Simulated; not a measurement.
Theory: DFT PBE, scalar-relativistic, plane waves, PAW. Settings: cutoff 420 eV, Γ-centred meshes spaced at most about 0.3 Å⁻¹, and about 0.25 Å⁻¹ or finer for metals (2π included), Gaussian smearing. No spin polarisation.

These are static total energies at zero pressure.

Question: Order these relaxed structures of YMg2CdSe by energy, lowest first, with the energy over the lowest of them.
A. Space group P4/mmm (No. 123), tetragonal, a = 3.948 Å, c = 8.086 Å. Y has 4 Se at 2.79 Å, 8 Mg at 3.84 Å and 4 Y at 3.95 Å; around Mg lie 1 Se at 2.64 Å, 1 Mg at 2.82 Å and 4 Cd at 3.13 Å; Cd has 8 Mg at 3.13 Å; around Se lie 2 Mg at 2.64 Å and 4 Y at 2.79 Å.
B. Space group P3m1 (No. 156), trigonal, a = 4.878 Å, c = 6.594 Å. Y has 3 Se at 2.82 Å and 2 Cd at 3.29–3.30 Å; around Mg on its first site lie 1 Se at 2.65 Å, 3 Cd at 2.90 Å and 3 Mg at 3.13 Å; Cd has 6 Mg at 2.89–2.90 Å and 2 Y at 3.29–3.30 Å; around Se lie 1 Mg at 2.65 Å and 3 Y at 2.82 Å; 1 more site not described.
C. Space group I-4m2 (No. 119), tetragonal, a = 3.899 Å, c = 17.692 Å. Around Y lie 4 Se at 2.76 Å, 4 Mg at 3.49 Å and 4 Y at 3.90 Å; around Mg lie 1 Mg at 3.07 Å, 4 Cd at 3.15 Å, 2 Se at 3.49 Å, 2 Y at 3.49 Å and 4 Mg at 3.90 Å; Cd is surrounded by 8 Mg at 3.15 Å and 4 Cd at 3.90 Å; Se is surrounded by 4 Y at 2.76 Å and 4 Mg at 3.49 Å.
D. Space group P4mm (No. 99), tetragonal, a = 3.762 Å, c = 8.936 Å. Y has 4 Se at 2.88 Å, 4 Mg at 3.40 Å, 1 Cd at 3.61 Å and 4 Y at 3.76 Å; Mg on its first site is surrounded by 1 Se at 2.65 Å, 1 Mg at 3.07 Å and 4 Cd at 3.09 Å; Cd has 8 Mg at 3.05–3.09 Å, 1 Y at 3.61 Å and 4 Cd at 3.76 Å; Se has 1 Mg at 2.65 Å, 4 Y at 2.88 Å and 1 Mg at 3.22 Å; 1 more site not described.

Answer: D (0 meV/atom), A (52 meV/atom), B (113 meV/atom), C (145 meV/atom). Counting Cd, Mg or Y atoms around Se (for each partner element, those within 1.25 times its shortest distance or 1.15 times the sum of covalent radii, where it is the nearest in units of that sum or under 1.3; a plus sign parts groups by distance over the sum of covalent radii): D has Se 5+1; A has Se 6; B has Se 4; C has Se 4. Origin: A, B and C, invented; D, invented, then shaken at random and relaxed again.

A magnetic state wasn't ruled out in cells without spin, among them P4mm, P4/mmm, P3m1, I-4m2. Cells relaxed within their symmetry can be saddle points. Some candidate types were left out of the draw beforehand, so a known form may be missing.
